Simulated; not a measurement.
CrSbS: settings compared

The command:

```bash
dft run input.yaml --threads 1 --pin off --max-ram 2560MiB --backend cpu --events-out ev --progress --plain --runs-dir out
```

input.yaml:

```yaml
crystal:
  lattice:
    - [4.95378835, 0.0, 0.0]
    - [0.0, 5.94901891, 0.0]
    - [0.0, 0.0, 3.66781537]
  atoms:
    - { symbol: Cr, position: [0.2806, 0.0, 0.0] }
    - { symbol: Cr, position: [0.7194, 0.5, 0.5] }
    - { symbol: Sb, position: [0.0412, 0.374, 0.0] }
    - { symbol: Sb, position: [0.9588, 0.874, 0.5] }
    - { symbol: S, position: [0.454, 0.6337, 0.0] }
    - { symbol: S, position: [0.546, 0.1337, 0.5] }
kpoints:
  mp_grid: { grid: [4, 3, 5], shift: [0, 0, 0] }
magnetization:
  spin_polarized: true
scf:
  occupations: { method: fermi_dirac }
hamiltonian:
  pseudopotentials: { kind: paw }
  xc: pbe
  hubbard:
    projectors: all-electron-ortho-atomic
    sites: [{ species: Cr, l: d, u: 4.49, j: 0.93 }]
    double_counting: amf
total_charge: -1
basis:
  ecutwfc: 420
output:
  forces: true
  stress: true
  eigenvalues: true
```

Origin of the cell: a known structure type with other elements, at an estimated volume, so it need not be a known compound.

The smearing width isn't typed, so it takes its default of 0.1 eV.

Output of this run (shortened):

```
SCF iter   1: F=—  HF=-21519.047577 eV  Δρ=6.71e-2  dr2=1.86e1  dr2_m=0.00e0  M=0.000 μB ∫|m|=0.000 μB
SCF iter   2: F=—  HF=-21516.645518 eV  Δρ=2.30e-2  dr2=3.22e0  dr2_m=0.00e0  M=0.000 μB ∫|m|=0.000 μB  defer=15
SCF iter   3: F=—  HF=-21516.258378 eV  Δρ=1.69e-2  dr2=1.34e0  dr2_m=0.00e0  M=0.000 μB ∫|m|=0.000 μB  defer=22
SCF iter   4: F=—  HF=-21511.543089 eV  Δρ=1.22e-1  dr2=6.34e-1  dr2_m=1.25e1  M=7.175 μB ∫|m|=7.175 μB  defer=22
SCF iter   5: F=—  HF=-21516.524888 eV  Δρ=2.00e-2  dr2=5.02e-1  dr2_m=1.70e-1  M=4.978 μB ∫|m|=5.360 μB  defer=60
[… 13 lines left out …]
SCF iter  19: F=—  HF=-21518.930722 eV  Δρ=3.74e-5  dr2=2.90e-6  dr2_m=4.96e-7  M=4.602 μB ∫|m|=5.028 μB  defer=48
SCF iter  20: F=—  HF=-21518.930735 eV  Δρ=1.88e-5  dr2=2.65e-7  dr2_m=1.61e-7  M=4.603 μB ∫|m|=5.028 μB  defer=48
SCF iter  21: F=—  HF=-21518.930737 eV  Δρ=8.53e-6  dr2=4.85e-8  dr2_m=5.47e-8  M=4.603 μB ∫|m|=5.028 μB
SCF iter  22: F=—  HF=-21518.930738 eV  Δρ=7.00e-6  dr2=1.49e-7  dr2_m=1.09e-8  M=4.603 μB ∫|m|=5.029 μB
SCF iter  23: F=-21518.930738 eV  HF=-21518.930738 eV  Δρ=3.98e-6  dr2=2.79e-8  dr2_m=7.01e-9  M=4.603 μB ∫|m|=5.029 μB
SCF 1 converged in 23 iterations: F = -21518.930738 eV  dr2 = 2.79e-8
SCF converged after 23 iterations
Magnetization: 4.6028 μB (37.8014 up, 33.1986 down)
Absolute magnetization: 5.3271 μB (∫|ρ↑−ρ↓|, with the PAW one-centre terms)
Spin contamination: 1.2128 ħ² per cell (⟨S²⟩ above its minimum at these occupations)
Per-site moments (μB) at R_I (Å): [(1.486722, 0.966206), (1.486722, 0.966206), (0.112863, 1.040022), (0.112863, 1.040022), (0.100465, 0.966206), (0.100465, 0.966206)]
Free energy (F): -21518.930738 eV
Harris-Foulkes:  -21518.930738 eV  (|F-HF|=2.55e-10)
Internal energy: -21518.859622 eV  (E = F + TS)
E sigma→0 (E₀):  -21518.895180 eV
Entropy (-TS):   -0.071116 eV (-11.853 meV/atom)
Fermi energy:    13.214933 eV
--- Per-component energies (eV) ---
  E_band       = -643.980862
  E_kinetic    = 1347.631663
  E_local      = -6639.518979  (includes V_loc(G=0)·N_el)
  E_nonlocal   = 956.652764
  E_hartree    = 2969.963811
  E_xc         = -765.281733
  E_vxc        = -743.343166  (∫ρ·V_xc dr)
  E_hubbard    = -4.817187  (on-site DFT+U / exact-exchange correction)
  E_vhub       = -9.634417  (the Hubbard potential's part of the band-sum identity)
  E_paw        = -12753.868696  (= ΣΔE_a)
  E_vpaw       = -1495.684227  (= ΣTr[D̂ρ^β])
  E_aug_tail   = 0.000747  (compensation charges beyond the density's cutoff)
  E_ewald      = -6629.622012
  E_smearing   = -0.071116  (= −TS)
[… 9 lines left out …]
  atom   3  Sb     0.641141    -0.029844     0.000000
  atom   4  Sb    -0.641141    -0.029844     0.000000
  atom   5  S     -0.083330    -0.007197     0.000000
  atom   6  S      0.083330    -0.007197     0.000000
  max |Σ_I F_I| component: 9.29e-6 eV/Å
--- Stress (GPa, compression-positive) ---
       18.252282       0.000000       0.000000
        0.000000      17.271898       0.000000
        0.000000       0.000000      14.161508
  P = ⅓ Tr σ = 16.5619 GPa (165.619 kbar)
Occupation matrices written to <dir>
```

The same input was run again with these changes:

1. `scf.initial_density.chi_scale` default → 0.1; `scf.mixing.algorithm` default → anderson; `scf.mixing.beta` default → 0.3
2. `hamiltonian.dispersion` default → d3bj; `scf.mixing.algorithm` default → msr1; `scf.mixing.beta` default → 0.5; `scf.mixing.ndim` default → 16
3. `accuracy` default → high
4. `crystal.symmetry` default → { detect: false }

```json
{"run": "base", "end": "converged", "SCF iterations": "23", "P (GPa)": "–", "max force component (eV/Å)": "1.392", "moment (μB)": "4.60", "ΔE(σ→0) (meV/atom)": "0"}
{"run": "1", "end": "converged", "SCF iterations": "31", "P (GPa)": "–", "max force component (eV/Å)": "1.392", "moment (μB)": "4.60", "ΔE(σ→0) (meV/atom)": "0.00"}
{"run": "2", "end": "converged", "SCF iterations": "23", "P (GPa)": "–", "max force component (eV/Å)": "1.289", "moment (μB)": "4.60", "ΔE(σ→0) (meV/atom)": "–"}
{"run": "3", "end": "converged", "SCF iterations": "27", "P (GPa)": "–", "max force component (eV/Å)": "1.392", "moment (μB)": "4.60", "ΔE(σ→0) (meV/atom)": "0.00"}
{"run": "4", "end": "converged", "SCF iterations": "26", "P (GPa)": "–", "max force component (eV/Å)": "1.392", "moment (μB)": "4.60", "ΔE(σ→0) (meV/atom)": "0.00"}
```

Energies are compared only where functional, datasets, charge and starting cell are the same.

Caveats of the base run: charged cell with a uniform background, whose pressure depends on convention; no spin-orbit coupling, though heavy elements are present; one start, so the magnetic state may not be the lowest; spin is on but no moment was typed; the k mesh is coarse if the cell is a metal.

The base run ran for 44 s on 1 thread of Arm Neoverse V2, on a shared host, peak memory 0.47 GiB, from the program's own first density.
